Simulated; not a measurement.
# Structure optimisation: germanium, omega (AlB2-type)

Level of theory: DFT, PBEsol, plane waves (420 eV) with PAW, scalar-relativistic. (PAW data from PBE, frozen cores regenerated.)

k-point mesh 8×8×11, Fermi-Dirac smearing 0.1 eV, no spin polarisation. Cell and atoms relax.

Starting structure:

```
Ge
1.0
     4.77273    0.00000    0.00000
    -2.38636    4.13331    0.00000
     0.00000    0.00000    2.92568
Ge
3
Direct
  0.00000 0.00000 0.00000
  0.33333 0.66667 0.50000
  0.66667 0.33333 0.50000
```

**Question.** What cell does the relaxation end in?

**Answer.** P6/mmm with a = 4.829 Å, c = 2.733 Å (c/a = 0.566); 18.39 Å³ per atom against 19.24 at the start (-4.4 %).

**Question.** How much energy does the relaxation gain?

**Answer.** 26.8 meV per atom.

The PBEsol relaxation behind this (3 atoms in its input) took 13 s of wall time on 2 threads (processor not recorded). The program was a development build.
